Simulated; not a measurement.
**Guessed and relaxed cells of Mg₂Si₃N₃**

This trial cell of Mg₂Si₃N₃ was written down by chemical analogy (P3m1, No. 156). Its size is a guess.

start.cif

```cif
data_structure
_symmetry_space_group_name_H-M 'P3m1'
_symmetry_Int_Tables_number 156
_cell_length_a 3.1000
_cell_length_b 3.1000
_cell_length_c 12.6000
_cell_angle_alpha 90.000
_cell_angle_beta 90.000
_cell_angle_gamma 120.000
_cell_volume 104.86
loop_
_atom_site_label
_atom_site_type_symbol
_atom_site_symmetry_multiplicity
_atom_site_Wyckoff_symbol
_atom_site_fract_x
_atom_site_fract_y
_atom_site_fract_z
_atom_site_occupancy
Mg1 Mg 1 b 0.33333 0.66667 0.00000 1
Mg2 Mg 1 c 0.66667 0.33333 0.25000 1
Si1 Si 1 c 0.66667 0.33333 0.93750 1
Si2 Si 1 b 0.33333 0.66667 0.50000 1
Si3 Si 1 c 0.66667 0.33333 0.75000 1
N1 N 1 b 0.33333 0.66667 0.18750 1
N2 N 1 c 0.66667 0.33333 0.43750 1
N3 N 1 b 0.33333 0.66667 0.68750 1
```

All numbers below come from an electronic-structure code, DFT PBE, scalar-relativistic, plane waves, PAW. Cutoff 420 eV, Gaussian smearing, Γ-centred meshes. Cell and atoms relax first on a coarse mesh, the cell is then made exact in the group found at 0.06 to 0.08 Å, and last on a converged mesh; the steps can't lower the symmetry of their start. No spin polarisation.

end.cif

```cif
data_structure
_symmetry_space_group_name_H-M 'P3m1'
_symmetry_Int_Tables_number 156
_cell_length_a 3.1082
_cell_length_b 3.1082
_cell_length_c 12.5135
_cell_angle_alpha 90.000
_cell_angle_beta 90.000
_cell_angle_gamma 120.000
_cell_volume 104.69
loop_
_atom_site_label
_atom_site_type_symbol
_atom_site_symmetry_multiplicity
_atom_site_Wyckoff_symbol
_atom_site_fract_x
_atom_site_fract_y
_atom_site_fract_z
_atom_site_occupancy
Mg1 Mg 1 b 0.33333 0.66667 0.06233 1
Mg2 Mg 1 c 0.66667 0.33333 0.26928 1
Si1 Si 1 c 0.66667 0.33333 0.89143 1
Si2 Si 1 b 0.33333 0.66667 0.49716 1
Si3 Si 1 c 0.66667 0.33333 0.70851 1
N1 N 1 b 0.33333 0.66667 0.21607 1
N2 N 1 c 0.66667 0.33333 0.46275 1
N3 N 1 b 0.33333 0.66667 0.64249 1
```

The symmetry stays P3m1 (No. 156). The volume per atom stays near 13.1 Å³. The shortest distance goes from 1.96 Å (Mg–N, Mg–Si and Si–N) to 1.82 Å (Si–N).

```json
{
  "Volume per atom": "13.09 Å³",
  "Density": "2.77 g/cm³",
  "Formation energy": "−0.11 eV/atom",
  "Gap on the 12×12×4 mesh of the 8-atom cell": "0 eV (a metal)"
}
```

Formation energies are uncorrected and refer to the elements' standard structures at the same level (N₂ as a molecule).

The last run used Gaussian smearing of 0.10 eV. An odd number of electrons in the primitive cell allows no gap without spin; a larger cell or a magnetic state could open one. Symmetry constrained the relaxation, so the result can be a saddle point. Another cell of the same search, in Cm, lies 0.34 eV/atom lower, so this cell isn't the stable form at this level.

Wall times with 8 atoms in the input, where recorded: PBE single point (2 runs), 16 to 18 s each; PBE cell relaxation (3 runs), 48 s to 2.2 min each. They ran on one thread of Intel Xeon Platinum 8375C (Ice Lake). Launch command: `dft run input.yaml --threads 1 --pin off --max-ram 2560MiB --backend cpu --events-out ev --progress --plain --runs-dir out`. This isn't a like-for-like benchmark. The hosts were shared with other jobs. The program was a development build.
